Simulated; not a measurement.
**NaB: reading a single point**

```
Na B
1.0
     4.54214    0.19957    0.00879
     0.19870    4.53512   -0.03303
     2.15643    0.05833    5.01922
Na B
4 4
Direct
  0.21013 0.84742 0.10519
  0.30749 0.36107 0.40161
  0.81681 0.14220 0.90584
  0.72039 0.66843 0.58974
  0.19862 0.84194 0.60894
  0.29407 0.35597 0.89856
  0.78563 0.12904 0.40920
  0.71657 0.64563 0.11564
```

The numbers come from plane-wave PAW DFT: a composed functional ({exchange: {pbe: {weight: 1.0, kappa: 1.225, mu: 0.1116}}, correlation: pbe}), no spin polarisation, 420 eV, 4×4×4 (shifted by 0.5, 0, 0.5 steps) k points, fermi-dirac occupations (width 0.1 eV). Nothing was relaxed.

Task: Metal or insulator?

Result: It is a metal, with about 3.2 states/eV a cell as the mean within 0.25 eV of the Fermi level, mostly B p (81 %) and B s (14 %).

Task: Describe some of the short contacts.

Result: Na–B at 2.22 Å: least valence density 0.22 e/Å³ and ELF 0.10 there. B–B at 2.65 Å: least valence density 0.21 e/Å³ and ELF 0.56 there. Na–Na at 2.69 Å: least valence density 0.07 e/Å³ and ELF 0.04 there. Both are smooth PAW fields, read partly inside the augmentation spheres.

Task: Where is the largest force?

Result: The largest is on Na3: 1.36 eV/Å, components (-0.94, 0.79, 0.57). It makes 161° with the line to a nearest neighbour, B5 at 2.22 Å, pointing away from it.

Task: Is the cell too large or too small?

Result: The pressure is 11.2 GPa (compression positive), so with the atoms held at these fractions the cell would first expand; the forces are large, so a full relaxation may end otherwise. The principal stresses 4.0, 13.7, 16.0 GPa differ, so its shape would change too.

Task: Which element gives electrons and which takes them?

Result: Bader charges in e: Na +0.72, B -0.72. In the mean Na gives up most and B takes most.

Origin: a known structure type with other elements, at an estimated volume, so it need not be a known compound. Caveats: the k mesh is coarse if the cell is a metal; forces of this functional can be a tenth off on these datasets.

The run behind this (8 atoms in its input) took 70 s (wall time) on one thread (processor not recorded). The program was a development build.
